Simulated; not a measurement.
# CrSe2: the cost of one run

Method: DFT PBE, scalar-relativistic, plane waves, PAW.

## Step 1: Starting point

It takes space group C2/m (No. 12, monoclinic). Conventional cell: a = 6.250 Å, b = 3.657 Å, c = 17.000 Å, α = 90.00°, β = 90.00°, γ = 90.00°. Cr (site symmetry 2/m) has 6 Se at 2.53 to 2.54 Å as nearest neighbours. Se (site symmetry m) is surrounded by 3 Cr at 2.53 to 2.54 Å.

Coordinates:

```
Cr Se
1.0
     3.62047    0.00000    0.00000
    -1.77354    3.15632    0.00000
     0.00000    0.00000   17.00000
Cr Se
1 2
Cartesian
  0.0000 0.0000 8.5000
  1.8134 1.0574 7.0744
  0.0335 2.0989 9.9256
```

The cell is invented: species swapped into a sheet modelled on a layer of CrS2, with Se on the S sites. Lengths come from tabulated atomic sizes and are only a guess.

Only a and b are periodic; c spans vacuum, so the box's volume, pressure and space group aren't properties of the sheet.

## Step 2: The guess as it stands, on a coarse mesh

input.yaml reads:

```yaml
crystal:
  lattice:
    - [3.6204729, 0.0, 0.0]
    - [-1.77354071, 3.15632367, 0.0]
    - [0.0, 0.0, 17.0]
  atoms:
    - { symbol: Cr, position: [0.0, 0.0, 0.5], spin: 3.0 }
    - { symbol: Se, position: [0.66498984, 0.33501016, 0.4161397] }
    - { symbol: Se, position: [0.33501016, 0.66498984, 0.5838603] }
  periodic: [true, true, false]
basis:
  ecutwfc: 420
kpoints:
  mp_grid: { grid: [6, 6, 1] }
hamiltonian:
  xc: pbe
scf:
  occupations: { method: gaussian, width: 0.1 }
  lower_state_search: "off"
output:
  forces: true
  stress: true
  eigenvalues: true
  populations: true
magnetization:
  spin_polarized: true
```

Run with:

```
dft run input.yaml --threads 1 --pin off --max-ram 2560MiB --backend cpu --events-out ev --progress --plain --runs-dir out
```

What time and memory should one allow on 1 thread of Arm Neoverse V2, shared host?

About 23 s, with a peak of 0.66 GiB.
